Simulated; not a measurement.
# ZrTi: all-electron results

```xyz
2
Lattice="3.0582 0.0000 0.0000 0.0000 3.0582 0.0000 0.0000 0.0000 4.1660" Properties=species:S:1:pos:R:3 pbc="T T T"
Ti    0.0000    0.0000    0.0000
Zr    1.5291    1.5291    2.0830
```

Atom numbers follow the list: Ti1, Zr2.

The structure comes from a relaxation in the same program, started in the L10 type, and has space group P4/mmm. Whether it is a known phase or the ground state wasn't checked.

Levels of theory: DFT, PBEsol, all-electron LAPW, scalar-relativistic; DFT, PBEsol, PAW with the program's default frozen-core files, scalar-relativistic.

For LAPW: a Γ-centred 13×13×10 k mesh, Fermi–Dirac smearing of 0.05 eV, basis error target 0.25 meV/atom, no spin polarisation. PAW takes a cutoff of 420 eV at this cell (files made with PBE, cores remade for this functional). The runs share mesh, smearing and spin set-up. Values come from LAPW unless marked.

* Volume per atom: 19.48 Å³
* Pressure at this cell: -0.01 GPa

Predict this quantity. Band gap.

none: bands cross the Fermi level, a metal.

Bader charges (from the PAW run): what does the calculation give?

Ti1 +0.11, Zr2 -0.11 e.

Predict this quantity. Stress xx, yy, zz (compression positive).

-0.03, -0.03, 0.03 GPa.

Predict this quantity. Löwdin charges (with 0.17 e of the cell spilling out of the atomic basis, so their sizes and signs hang on that basis).

Ti1 0.35, Zr2 -0.17 e.

Predict this quantity. Density of states at the Fermi level (0.2 eV bin).

3.46 states/eV per cell.

Of two timed runs behind this (inputs of 2 atoms), the shorter needed 28 s of wall time and the longer 1.9 min, on one thread of AMD EPYC (Zen 3). Launch command: `dft run input.yaml --threads 1 --pin off --max-ram 2048MiB --backend cpu --events-out ev --progress --plain --runs-dir out`. The hosts were shared, so the times are rough. The program was a development build.
